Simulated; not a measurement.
The calculation used DFT PBE, scalar-relativistic, plane waves, PAW. Cutoff 420 eV, Γ-centred meshes of about 0.25 Å⁻¹ or finer for metals and 0.3 Å⁻¹ for insulators (2π included), Gaussian smearing. Collinear spin where magnetic atoms keep a moment.

Temperature and zero-point effects are left out.

Two forms of LaNbF3 were relaxed alike.

1. (ferromagnetic moments up to 0.4 μB)

Space group P6_322 (No. 182). a = 5.277 Å, b = 5.277 Å, c = 6.997 Å, α = 90.00°, β = 90.00°, γ = 120.00°
```json
{"atom": "La", "site": "2d", "symmetry": "3.2", "x": "0.3333", "y": "0.6667", "z": "0.7500"}
{"atom": "Nb", "site": "2b", "symmetry": "3.2", "x": "0.0000", "y": "0.0000", "z": "0.2500"}
{"atom": "F", "site": "6g", "symmetry": ".2.", "x": "0.7216", "y": "0.0000", "z": "0.0000"}
```

2. (no moments)

Space group P4/nmm:1 (No. 129). a = 3.907 Å, b = 3.907 Å, c = 16.145 Å, α = 90.00°, β = 90.00°, γ = 90.00°
```tsv
atom	site	symmetry	x	y	z
La	2c	4mm	0.5000	0.0000	0.3933
Nb	2c	4mm	0.0000	0.5000	0.9795
F	4f	2mm.	0.0000	0.0000	0.3238
F	2b	-4m2	0.5000	0.5000	0.5000
```

**Question.** Which would you expect to be lower, and how large is the difference?

**Answer.** Cell 2 is lower, by 0.43 eV/atom. Cell 1 has space group P6_322 (No. 182), 16.9 Å³/atom and no gap on its mesh; cell 2 has space group P4/nmm (No. 129), 24.7 Å³/atom and no gap. Counting F atoms around La and Nb (those within 1.25 times the shortest such distance or 1.15 times the sum of covalent radii; a plus sign parts nearer from farther groups; the shortest distance is added where it is long for a bond), cell 1 has La 6, Nb 6 and cell 2 has La 4+4, Nb 4+4+8 from 5.3 Å. Their magnetic states differ too. In cell 1, around La lie 6 F at 2.60 Å and 3 Nb at 3.05 Å; Nb is surrounded by 6 F at 2.28 Å and 3 La at 3.05 Å; around F lie 2 Nb at 2.28 Å, 2 F at 2.54 Å and 2 La at 2.60 Å. In cell 2, around La lie 4 F at 2.25 Å and 4 F at 2.60 Å; around Nb lie 4 Nb at 2.84 Å; around F on a site of symmetry 2mm lie 2 La at 2.25 Å and 5 F at 2.76–2.84 Å; 1 more site not described. Both come from trial cells of a structure search.

No dispersion correction is applied, so the spacing and binding between layers, chains or molecules are poorly described (P4/nmm), and this can change margins and order among such cells. A magnetic state wasn't ruled out in cells without spin, among them P4/nmm. Another magnetic order may lie lower. Cell 2 has imaginary phonons (to 101i cm⁻¹), so it is a saddle point at this level. A kick in its own cell came back all the same. Other cells relaxed within their symmetry can be saddle points.

Wall-clock times, where recorded: PBE cell relaxation (2 runs, 10 atoms), 35 s to 4.9 min each on one thread; PBE phonon run, 9.1 min on 3 threads. They ran on Intel Xeon Gold 6455B (Sapphire Rapids). Launch command of the longest: `dft run input.yaml --threads 3 --pin off --max-ram 7680MiB --backend cpu --events-out ev --progress --plain --runs-dir out`. This isn't a like-for-like benchmark. The hosts were shared, so the times are rough. The program was a development build.
